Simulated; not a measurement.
Ordered cells of (Mg,Zn)O on the rocksalt lattice and the end members MgO and ZnO in the same lattice type (9.29 and 9.72 Å³ an atom), all relaxed with r2SCAN; x is the share of Zn. No spin polarisation and no zero-point or thermal terms; whether a cell exists isn't addressed.

MgZnO₂ (R-3m, 4 atoms):
Space group R-3m:H (No. 166). a = 3.001 Å, b = 3.001 Å, c = 14.625 Å, α = 90.00°, β = 90.00°, γ = 120.00°

| atom | site | symmetry | x | y | z |
| --- | --- | --- | --- | --- | --- |
| Mg | 3a | -3m | 0.0000 | 0.0000 | 0.0000 |
| Zn | 3b | -3m | 0.6667 | 0.3333 | 0.8333 |
| O | 6c | 3m | 0.3333 | 0.6667 | 0.9189 |

MgZnO₂ (P4/mmm, 4 atoms):
Space group P4/mmm (No. 123). a = 2.999 Å, b = 2.999 Å, c = 4.234 Å, α = 90.00°, β = 90.00°, γ = 90.00°
```csv
atom,site,symmetry,x,y,z
Mg,1a,4/mmm,0.0000,0.0000,0.0000
O,1b,4/mmm,0.0000,0.0000,0.5000
Zn,1d,4/mmm,0.5000,0.5000,0.5000
O,1c,4/mmm,0.5000,0.5000,0.0000
```

Task: How far does each cell lie from the end members in energy and in volume?

Result:
```tsv
cell	x	energy above the end members (meV/atom)	volume against the straight line (%)
MgZnO2 (R-3m, 4 atoms)	0.500	-1	0.0
MgZnO2 (P4/mmm, 4 atoms)	0.500	-5	+0.2
```
The energies are static r2SCAN values for these orderings, counted from the weighted end members.

Cost: 18 timed runs behind this (inputs of 2 to 4 atoms) needed 0.45 to 45 s of wall time each (median 5.8 s), on 2 to 4 threads of various Arm Neoverse processors (where recorded). Some hosts were shared with other jobs. The program was a development build.
